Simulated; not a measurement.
All numbers below come from an electronic-structure code, DFT PBE, scalar-relativistic, plane waves, PAW. Settings: cutoff 420 eV, Γ-centred meshes spaced at most about 0.3 Å⁻¹, and about 0.25 Å⁻¹ or finer for metals (2π included), Gaussian smearing. No spin polarisation.

Temperature and zero-point effects are left out.

Compare these two cells of Ti2SiN3, each relaxed at this level.

A.

```
Ti Si N
1.0
     2.89680    0.00000    0.00000
    -1.44840    2.50870    0.00000
     0.00000    0.00000    7.50757
Ti Si N
2 1 3
Direct
  0.33333 0.66667 0.65357
  0.66667 0.33333 0.34643
  0.00000 0.00000 0.00000
  0.00000 0.00000 0.50000
  0.33333 0.66667 0.13558
  0.66667 0.33333 0.86442
```

B.

```
Ti Si N
1.0
    -1.46069    1.46069    6.34715
     1.46069   -1.46069    6.34715
     1.46069    1.46069   -6.34715
Ti Si N
2 1 3
Direct
  0.67569 0.67569 0.00000
  0.32431 0.32431 0.00000
  0.00000 0.00000 0.00000
  0.85637 0.85637 0.00000
  0.50000 0.50000 0.00000
  0.14363 0.14363 0.00000
```

Question: Which is lower in energy, and by how much?

Answer: A is lower, by 52 meV/atom. A has Ti and Si ordered on rock salt sites, space group P-3m1 (No. 164), 9.1 Å³/atom and no gap on its mesh; B has Ti and Si ordered on rock salt sites, space group I4/mmm (No. 139), 9.0 Å³/atom and no gap. Counting N atoms around Si and Ti (those within 1.25 times the shortest such distance or 1.15 times the sum of covalent radii; a plus sign parts nearer from farther groups), A has Ti 3+3, Si 6 and B has Ti 6, Si 2+4. In A, Ti is surrounded by 3 N at 2.03 Å, 3 N at 2.30 Å and 9 Ti at 2.85–2.90 Å; Si has 6 N at 1.96 Å; around N on a site of symmetry -3m lie 6 Ti at 2.03 Å; 1 more site not described. In B, around Ti lie 6 N at 2.11–2.29 Å and 8 Ti at 2.80–2.92 Å; Si is surrounded by 2 N at 1.82 Å and 4 N at 2.07 Å; around N on a site of symmetry 4mm lie 1 Si at 1.82 Å, 4 Ti at 2.11 Å and 1 Ti at 2.29 Å; 1 more site not described. Both come from invented guesses. Shaken at random and relaxed again, A came back.

Cells without such a test can be saddle points.

A's 52 meV/atom advantage probably reflects how each ordering fits small silicon into a titanium nitride framework. In A, the nitrogen layers next to silicon can relax towards it, giving six equal Si–N contacts of 1.96 Å at the cost of three long Ti–N contacts of 2.30 Å. In B, silicon shares square planes with nitrogen whose width is tied to that of the Ti–N layers. Its four in-plane contacts stay stretched at 2.07 Å, and the two axial ones contract to 1.82 Å, which suggests only partial compensation for the misfit.

The absence of a gap in both cells fits the electron count: with nitride anions and tetravalent silicon, titanium is left below its highest oxidation state, so electrons remain in Ti d states. Metallicity therefore does not distinguish the two orderings.

The preference for A does not establish that the compound would form, since silicon in nitrides normally favours tetrahedral coordination and separation into titanium nitride and silicon nitride is a natural competitor.
